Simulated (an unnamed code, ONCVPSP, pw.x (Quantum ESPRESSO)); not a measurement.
# From atom to crystal: ONCV potential for chromium (Cr)

```json
{
  "Element": "chromium (Cr)",
  "Generator": "ONCVPSP 4.0.1.1 (patched build)",
  "Type": "optimised norm-conserving Vanderbilt (ONCV)",
  "Functional": "PBE",
  "Relativity": "scalar-relativistic",
  "Frozen core": "[Ar]",
  "Valence charge": "6",
  "Reference configuration": "3d5 4s1",
  "Partial waves": "4s: rc 2.65 bohr, ncon 3, nbas 6, qcut 2.6 1/bohr, 2 projectors, debl 3.8 Ha; p scattering state at 0.22 Ha: rc 2.85 bohr, ncon 4, nbas 8, qcut 2.6 1/bohr, 2 projectors, debl 0.4 Ha; 3d: rc 1.65 bohr, ncon 4, nbas 9, qcut 10.2 1/bohr, 2 projectors, debl 3.8 Ha; f scattering state at 0.43 Ha: rc 2.85 bohr, ncon 3, nbas 6, qcut 4.3 1/bohr, 1 projector",
  "Local potential": "polynomial inside 1.20 bohr (lpopt 5, dvloc0 1 Ha)",
  "Core correction": "Teter function, fcfact 2.25, rcfact 1.4"
}
```

In the p channel the program set the typed energies aside and used 0.050, 0.450 Ha.

Crystal test: bcc Cr in pw.x 7.5, no spin, 16³ k-points, Fermi–Dirac smearing 0.01 Ry, cutoffs 100/400 Ry. The reference is all-electron LAPW (unnamed code) with the same functional, mesh and smearing; V0 and B0 come from Birch–Murnaghan fits to the pressures at five volumes. Errors are pseudo minus all-electron; Δ is the rms difference of the E(V) curves that follow from these fits, minima aligned, over ±6 % about the mean V0. Mesh and smearing are coarse, so the numbers serve the comparison and aren't converged zero-temperature values; the lattice is a test structure that the element need not adopt. Spin polarisation and strong correlation are left out, which matters for this element.

| V (Å³/atom) | P all-electron (GPa) | P pseudo (GPa) |
| --- | --- | --- |
| 10.998 | 14.15 | 9.88 |
| 11.288 | 6.38 | 3.02 |
| 11.577 | -0.44 | -3.02 |
| 11.866 | -6.41 | -8.33 |
| 12.156 | -11.64 | -12.98 |

All-electron: a0 = 2.849 Å (V0 = 11.56 Å³/atom), B0 = 256.7 GPa.

Pseudopotential: mean pressure error (GPa): -2.69; a0 (Å): 2.838; a0 error (%): -0.38; B0 error (%): -7.1; Δ (meV/atom): 7.4. The largest radius (2.85 bohr) exceeds half the bond length (2.33 bohr), so the spheres overlap, which is one possible source of error among others. The generator flags a localised state at positive energy (p at 39 eV). Atomic configuration tests: 1 of 4 tests not solved or not reliable.

Question: At the middle volume, how do free energy and pressure move when the wave cutoff is lowered (ecutrho kept at four times it)?

Answer:

| cutoff (Ry) | shift of F (meV/atom) | shift of P (GPa) |
| --- | --- | --- |
| 45 | +6889.6 | -290.19 |
| 60 | +1108.2 | -89.09 |
| 80 | +31.0 | -5.09 |

The run at the middle volume (145 k-points, 10 iterations) took about 48 s on one core of a shared host (Neoverse-N1, 64 threads, 124 GiB, load 61).
